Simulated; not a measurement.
The cell is CsH built on the NiAs prototype; cell and atoms were relaxed with r2SCAN. Space group P6_3/mmc (No. 194), hexagonal; conventional cell a = 4.368 Å, c = 7.849 Å, 32.43 Å³ an atom. Cs is surrounded by 6 H at 3.20 Å; H is surrounded by 6 Cs at 3.20 Å.

```yaml
crystal:
  lattice:
    - [4.36823, 0.00000, 0.00000]
    - [-2.18411, 3.78300, 0.00000]
    - [0.00000, 0.00000, 7.84906]
  atoms:
    - { symbol: Cs, position: [0.00000, 0.00000, 0.00000] }
    - { symbol: Cs, position: [0.00000, 0.00000, 0.50000] }
    - { symbol: H, position: [0.33333, 0.66667, 0.25000] }
    - { symbol: H, position: [0.66667, 0.33333, 0.75000] }
```

5 runs of the program on this cell differ in the functional (and in the settings that go with it). Levels are in eV from each run's valence top; v1 is the last filled band, c1 the first empty one.

Run A, mean stress +0.1 GPa (compression positive):
```tsv
point	v2	v1	c1	c2
Γ	-1.81	-0.15	4.26	5.41
M	-1.24	0.00	3.92	5.33
K	-0.61	-0.61	5.06	5.06
```

Run B, mean stress +0.3 GPa (compression positive):
```tsv
point	v2	v1	c1	c2
Γ	-1.67	-0.13	2.60	3.63
M	-1.13	0.00	2.29	3.59
K	-0.57	-0.57	3.41	3.41
```

Run C, mean stress +0.1 GPa (compression positive):
```tsv
point	v2	v1	c1	c2
Γ	-1.76	-0.14	3.55	4.68
M	-1.20	0.00	3.21	4.60
K	-0.59	-0.59	4.35	4.35
```

Run D, mean stress -1.3 GPa (compression positive):
```tsv
point	v2	v1	c1	c2
Γ	-1.84	-0.14	2.21	3.34
M	-1.20	0.00	1.94	3.29
K	-0.60	-0.60	3.09	3.09
```

Run E, mean stress 0.0 GPa (compression positive):
```tsv
point	v2	v1	c1	c2
Γ	-1.62	-0.14	3.07	4.05
M	-1.13	0.00	2.60	4.02
K	-0.56	-0.56	3.70	3.70
```

Task: Match the runs to LDA, PBE, r2SCAN, HSE06, PBE0.

Result: A is PBE0, B is PBE, C is HSE06, D is LDA, E is r2SCAN. In order of the gap: LDA 1.94, PBE 2.29, r2SCAN 2.60, HSE06 3.21, PBE0 3.92 eV.

The calculation is spin-unpolarised, and the structure need not be a phase that has been made.

Spin-orbit coupling is left out.

The program warns that its thresholds are loose for a hybrid's stress.

The meshes of the hybrids are coarse, so their gaps aren't converged to the digits shown.

Wall time of the runs with 4 atoms in the input: LDA single point, 4.3 s; PBE band structure, 5.8 s; r2SCAN single point, 9.2 s; PBE relaxation, 9.2 s; r2SCAN relaxation, 10 s; PBE0 single point, 76 s; HSE06 single point, 77 s. They ran on 2 threads of Arm Neoverse V2. Launch command: `dft run input.yaml --threads 2 --pin off --max-ram 2211MiB --backend cpu --events-out ev --progress --plain --runs-dir out`. This isn't a like-for-like benchmark. The hosts were shared with other jobs. The program was a development build.
